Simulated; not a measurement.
# RbLaS2 (NaFeO2 type): zero-pressure volume and bulk modulus with revPBE + D3(BJ)

An exercise on one series of results from a longer session: the logs are not shown, and one member is left open.

Program: an electronic-structure code. Level of theory: DFT revPBE + D3(BJ), scalar-relativistic, plane waves, PAW. These are calculated values, not measurements.

2 further runs of the same task are left out: 1 that didn't finish, 1 set aside as unsound or not needed.

### The structure to begin with

The structure is trigonal, space group R-3m (No. 166). Conventional cell: a = 4.304 Å, b = 4.304 Å, c = 22.846 Å, α = 90.00°, β = 90.00°, γ = 120.00°. Rb (site symmetry -3m) has 6 S at 3.38 Å as nearest neighbours. La (site symmetry -3m) is surrounded by 6 S at 2.91 Å. S (site symmetry 3m) is surrounded by 3 La at 2.91 Å and 3 Rb at 3.38 Å.

Coordinates:

```cif
data_structure
_symmetry_space_group_name_H-M 'P 1'
_symmetry_Int_Tables_number 1
_cell_length_a 8.0105
_cell_length_b 8.0105
_cell_length_c 8.0105
_cell_angle_alpha 31.167
_cell_angle_beta 31.167
_cell_angle_gamma 31.167
_cell_volume 122.16
loop_
_atom_site_label
_atom_site_type_symbol
_atom_site_fract_x
_atom_site_fract_y
_atom_site_fract_z
_atom_site_occupancy
Rb1 Rb 0.50000 0.50000 0.50000 1
La1 La 0.00000 0.00000 0.00000 1
S1 S 0.26690 0.26690 0.26690 1
S2 S 0.73310 0.73310 0.73310 1
```

At PBE, an earlier run found 0.76 GPa for this cell of 30.541 Å³/atom (6×6×6 mesh), gap on the mesh 2.65 eV.

The first run:

input.yaml reads:

```yaml
crystal:
  lattice:
    - [2.1519397108, 1.2424229713, 7.6153698385]
    - [-2.1519397108, 1.2424229713, 7.6153698385]
    - [0.0, -2.4848459425, 7.6153698385]
  atoms:
    - { symbol: Rb, position: [0.5, 0.5, 0.5] }
    - { symbol: La, position: [0.0, 0.0, 0.0] }
    - { symbol: S, position: [0.266903275, 0.266903275, 0.266903275] }
    - { symbol: S, position: [0.733096725, 0.733096725, 0.733096725] }
basis:
  ecutwfc: 420
  ecutrho_ratio: 4
kpoints:
  mp_grid: { grid: [6, 6, 6] }
hamiltonian:
  xc: revpbe
  dispersion: d3bj
scf:
  occupations: { method: gaussian, width: 0.05 }
output:
  forces: true
  stress: true
  eigenvalues: true
relax:
  f_tol: 0.02
  max_steps: 40
  cell: { stress_tol: 0.2, fix: [volume] }
```

Command:

```console
$ dft run input.yaml --threads 4 --pin off --max-ram 6144MiB --backend cpu --events-out ev --progress --plain --runs-dir out
```

Steps of the session up to this table: At the given cell; Stepping to 30.395 Å³/atom; Stepping to 29.977 Å³/atom; Volume × 0.98 of the new zero; Volume × 1.02 of the new zero; Volume × 0.96 of the new zero; Volume × 1.04 of the new zero.

One of the session's tables, all rows but one given; the rest of the session is left out.

It belongs to the step «Energy and pressure against volume». 

```
volume (Å³/atom)  energy (meV/atom)  pressure (GPa)
          28.778               6.08            1.71
          29.377                  ?               ?
          29.977               0.00           -0.02
          30.576               1.47           -0.75
          31.176               5.52           -1.40
```

Q: Estimate the row for volume (Å³/atom) = 29.377 from the others.

Worked estimate for «energy (meV/atom)». A straight line through the neighbours (28.778, 6.08) and (29.977, 0.00) gives 6.08 + (0.00 − 6.08) × (29.377 − 28.778) / (29.977 − 28.778) = 3.04; a parabola fitted to 3 rows on both sides gives 1.54.

**Answer.** energy (meV/atom): 1.42; pressure (GPa): 0.80. In «energy (meV/atom)» the line misses by +1.62 and the parabola by +0.12.

Cost: 8 of the runs behind this (inputs of 4 atoms) took 6.9 to 8.3 s of wall time each (median 7.1 s), on 4 threads of Arm Neoverse V1. Among them: PBE fixed-volume relaxation, 8.3 s. The hosts were shared with other jobs. The program was a development build.
